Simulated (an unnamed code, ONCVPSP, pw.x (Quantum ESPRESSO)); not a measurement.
## vanadium (V): one change to the ONCV potential, in the atom and in the bcc crystal

```json
{"Element": "V (Z = 23)", "Generator": "ONCVPSP 4.0.1", "Type": "optimised norm-conserving Vanderbilt (ONCV)", "Functional": "PBE", "Relativity": "scalar-relativistic", "Frozen core": "[Ar]", "Valence charge": "5", "Reference configuration": "3d4 4s1", "Partial waves": "4s: rc 3.15 bohr, ncon 4, nbas 8, qcut 1.9 1/bohr, 2 projectors, debl 0.8 Ha; p scattering state at 0.46 Ha: rc 2.50 bohr, ncon 4, nbas 7, qcut 3.1 1/bohr, 2 projectors, debl 2.5 Ha; 3d: rc 1.60 bohr, ncon 4, nbas 9, qcut 7.8 1/bohr, 2 projectors, debl 1.1 Ha", "Local potential": "polynomial inside 1.50 bohr (lpopt 2, dvloc0 0 Ha)", "Core correction": "Teter function, fcfact 1.75, rcfact 1.45"}
```

Change: local potential polynomial inside 1.50 bohr (lpopt 2, dvloc0 5 Ha).

Cutoffs, loose and tight: the cutoffs (Ha) at which the residual kinetic energy of the hardest occupied pseudo-wave falls to 1 and 0.1 mHa per electron. They do not see the model core or the augmentation charge, which bear on the density cutoff. Test errors are all-electron minus pseudo excitation energies from the reference, over the configurations 3d3 4s2; 3d3 4s1; 3d3 4s0; 3d3 4s1.5; variants that change the core or the reference have their own tests.

Crystal test: bcc V in pw.x 7.5, no spin, 15³ k-points, Fermi–Dirac smearing 0.01 Ry, cutoffs set for each file from its atomic test. The reference is all-electron LAPW (unnamed code) with the same functional, mesh and smearing; V0 and B0 come from Birch–Murnaghan fits to the pressures at five volumes. Errors are pseudo minus all-electron; Δ is the rms difference of the E(V) curves that follow from these fits, minima aligned, over ±6 % about the mean V0. Mesh and smearing are coarse, so the numbers serve the comparison and aren't converged zero-temperature values; the lattice is a test structure that the element need not adopt.

All-electron: a0 = 3.000 Å (V0 = 13.50 Å³/atom), B0 = 179.4 GPa.

**Question.** Does the change bring the crystal closer to the all-electron result?

**Answer.** The mean pressure error goes from -4.35 to -3.87 GPa, so the change moves the solid closer to the all-electron pressures.

| quantity | base | changed |
| --- | --- | --- |
| outcome (atom) | generated | generated |
| cutoff, loose (atom) | 28 Ha | 28 Ha |
| cutoff, tight (atom) | 72 Ha | 72 Ha |
| bound ghosts (atom) | none | none |
| largest test error (meV) (atom) | -54 over the solved tests; 1 of 4 tests not solved or not reliable | -54 over the solved tests; 1 of 4 tests not solved or not reliable |
| cutoffs in pw.x (Ry) | 165/660 | 165/660 |
| a0 (Å) | 2.975 | 2.978 |
| a0 error (%) | -0.83 | -0.73 |
| B0 error (%) | -2.8 | -3.1 |
| Δ (meV/atom) | 13.1 | 11.6 |
| mean pressure error (GPa) | -4.35 | -3.87 |

Base: The largest radius (3.15 bohr) exceeds half the bond length (2.45 bohr), so the spheres overlap, which is one possible source of error among others. This is a poor potential for the solid. The generator flags a localised state at positive energy (s at 36 eV). Atomic configuration tests: 1 of 4 tests not solved or not reliable. Changed file: The largest radius (3.15 bohr) exceeds half the bond length (2.45 bohr), so the spheres overlap, which is one possible source of error among others. This is a poor potential for the solid. Atomic configuration tests: 1 of 4 tests not solved or not reliable.

Of two of the runs behind this (ONCVPSP), the shorter took 3.5 s of wall time and the longer 3.6 s, on one thread (processor not recorded). Launch command: `oncvpsp.x < V.dat > V.out`.
